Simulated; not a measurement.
SrTe in the WC-type structure

Computed with an electronic-structure code (plane waves, PAW, 420 eV cutoff): PBEsol, scalar-relativistic, no spin polarisation, Γ-centred 8×8×8 mesh, 0.05 eV Gaussian smearing; PAW files: the program's generated set soft_2.

```
CELL_PARAMETERS angstrom
4.50695 0.00000 0.00000
-2.25348 3.90313 0.00000
0.00000 0.00000 4.16430
ATOMIC_POSITIONS crystal
Sr 0.00000 0.00000 0.00000
Te 0.66667 0.33333 0.50000
```

This is a trial structure: the heavier alkaline earths' oxides and chalcogenides take the rock-salt structure.

The cell above was scaled in volume, and shape and atoms were relaxed at each volume within its symmetry. Energies are counted from the cell above.

Cell and atoms are those of this level's equilibrium.

```json
{"V (Å³/atom)": "35.162", "ΔE (meV/atom)": "6.31", "P from the stress (GPa)": "1.45"}
{"V (Å³/atom)": "35.895", "ΔE (meV/atom)": "1.46", "P from the stress (GPa)": "0.67"}
{"V (Å³/atom)": "36.628", "ΔE (meV/atom)": "0.00", "P from the stress (GPa)": "-0.03"}
{"V (Å³/atom)": "37.360", "ΔE (meV/atom)": "1.59", "P from the stress (GPa)": "-0.65"}
{"V (Å³/atom)": "38.093", "ΔE (meV/atom)": "5.96", "P from the stress (GPa)": "-1.25"}
```

Task: Do the energies and the pressures agree? Compare −ΔE/ΔV between neighbouring points (1 meV/Å³ = 0.1602 GPa) with the mean of their pressures.

Result: 
```json
{"interval (Å³/atom)": "35.16 to 35.90", "−ΔE/ΔV (GPa)": "1.1", "mean P (GPa)": "1.1"}
{"interval (Å³/atom)": "35.90 to 36.63", "−ΔE/ΔV (GPa)": "0.3", "mean P (GPa)": "0.3"}
{"interval (Å³/atom)": "36.63 to 37.36", "−ΔE/ΔV (GPa)": "-0.3", "mean P (GPa)": "-0.3"}
{"interval (Å³/atom)": "37.36 to 38.09", "−ΔE/ΔV (GPa)": "-1.0", "mean P (GPa)": "-1.0"}
```
They differ by 0.01 GPa at most.

Task: What do the two routes give for V0, B0 and B0′?

Result: A third-order Birch–Murnaghan fit of the energies: V0 = 36.60 Å³/atom, B0 = 34 GPa, B0′ = 4.0. A polynomial of P in ln V, with B = −dP/d ln V at P = 0: V0 = 36.60 Å³/atom, B0 = 33 GPa, B0′ = 3.9.

B0·V0 = 33.6 GPa × 36.60 Å³ = 7.67 eV/atom sets the scale: near the minimum ΔE ≈ ½ B0 V0 x², with x = V/V0 − 1, and a pressure of 0.3 GPa squeezes the volume by about 1 %. At the ends of the curve: x = −3.9 % predicts 5.9 meV/atom and the run gives 6.3; x = +4.1 % predicts 6.4 meV/atom and the run gives 6.0. The lopsidedness is anharmonic: atoms resist being pushed together more than being pulled apart.

 Spin–orbit coupling, which matters for such heavy elements, is left out.

Wall time of the runs with 2 atoms in the input, where recorded: PBEsol fixed-volume relaxation (4 runs), 7.8 to 11 s each; PBEsol single point, 12 s. They ran on 4 threads (processor not recorded). The times give a sense of scale, and aren't a controlled comparison. The program was a development build.
